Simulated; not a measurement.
Cu Kα1 powder pattern (kinematic, no thermal factors).
```tsv
2θ (°)	relative intensity
18.45	6
20.33	40
25.19	100
31.75	27
32.24	60
34.39	10
37.40	1
38.42	8
39.30	6
41.34	26
45.88	9
47.50	8
47.85	23
51.00	7
51.71	2
53.38	25
56.26	11
57.18	10
57.49	11
58.58	4
62.26	3
65.58	1
66.35	6
67.46	7
68.46	5
68.73	8
71.28	3
72.49	2
73.25	10
75.70	9
76.49	4
77.96	6
80.96	1
81.56	8
82.30	4
83.97	1
85.44	2
86.63	3
89.28	2
```

The pattern is computed from a structure relaxed with the program, DFT PBE, scalar-relativistic, plane waves, PAW. No spin polarisation. Its elements are Cs, S.

Q: Give the structure.

A: Cs₂S.
Space group P6_3mc (No. 186). a = 5.549 Å, b = 5.549 Å, c = 10.423 Å, α = 90.00°, β = 90.00°, γ = 120.00°
| atom | site | symmetry | x | y | z |
| --- | --- | --- | --- | --- | --- |
| Cs | 2a | 3m. | 0.0000 | 0.0000 | 0.0030 |
| Cs | 2b | 3m. | 0.3333 | 0.6667 | 0.2465 |
| S | 2b | 3m. | 0.6667 | 0.3333 | 0.3794 |

A pattern alone doesn't exclude other cells with like lines; this is the one computed.

The cell was found from a structure generator's guess, not taken from experiment.

Wall-clock times with 6 atoms in the input, where recorded: PBE cell relaxation, 68 s; PBE single point, 4.3 min. They ran on one thread of Intel Xeon at 2.5 GHz (Skylake/Cascade Lake). The times give a sense of scale, and aren't a controlled comparison. The hosts were shared, so the times are rough. The program was a development build.
